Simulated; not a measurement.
# A relaxed cell of BS$_{2}$N against its rivals

Atoms and cell were relaxed at zero pressure (11.8 % in volume from the start). The relaxed cell:

```yaml
crystal:
  lattice:
    - [5.05998, 2.92138, 2.36117]
    - [-5.05998, 2.92138, 2.36117]
    - [0.00000, -5.84276, 2.36117]
  atoms:
    - { symbol: S, position: [0.30748, 0.92598, 0.65606] }
    - { symbol: S, position: [0.65606, 0.30748, 0.92598] }
    - { symbol: S, position: [0.92598, 0.65606, 0.30748] }
    - { symbol: N, position: [0.85704, 0.02050, 0.13826] }
    - { symbol: N, position: [0.13826, 0.85704, 0.02050] }
    - { symbol: N, position: [0.02050, 0.13826, 0.85704] }
    - { symbol: S, position: [0.70199, 0.06244, 0.31927] }
    - { symbol: S, position: [0.31927, 0.70199, 0.06244] }
    - { symbol: S, position: [0.06244, 0.31927, 0.70199] }
    - { symbol: B, position: [0.14955, 0.98106, 0.85936] }
    - { symbol: B, position: [0.85936, 0.14955, 0.98106] }
    - { symbol: B, position: [0.98106, 0.85936, 0.14955] }
```

Space group R3 (No. 146); conventional cell a = 10.120 Å, b = 10.120 Å, c = 7.084 Å, α = 90.00°, β = 90.00°, γ = 120.00°.

Computed with plane-wave PAW DFT: PBE, 420 eV cutoff, 4×4×4 Γ-centred mesh, methfessel-paxton occupations of width 0.117 eV. Spin: none; no U, no spin-orbit coupling.

Q: Where does it lie against the elements?

A: -0.125 eV an atom at 0 K against the elements' lowest computed crystals and the free molecules of gases, with no empirical correction.

Q: Is it stable against splitting into other phases?

A: Among the phases that we computed and relaxed alike, the lowest mixture with other formulas is 50 % S + 50 % BN (shares of atoms). The cell lies 501 meV an atom above it, so it would gain by splitting into them.

The start was: a known structure type with other elements put in, at an estimated volume. An invented cell need not be a known compound.

Caveats: differences under 20 meV an atom lie within the error of meshes and cutoff; the relaxation keeps the start's symmetry, so a distorted cell may lie lower; a metal without spin among anions, where moments or a distortion may lower the energy.

The run behind this (12 atoms in its input) took 11 min of wall time on 2 threads of AMD EPYC 7571. Launch command: `dft run input.yaml --threads 2 --pin off --max-ram 3584MiB --backend cpu --events-out ev --progress --plain --runs-dir out`. The host was shared with other jobs. The program was a development build.
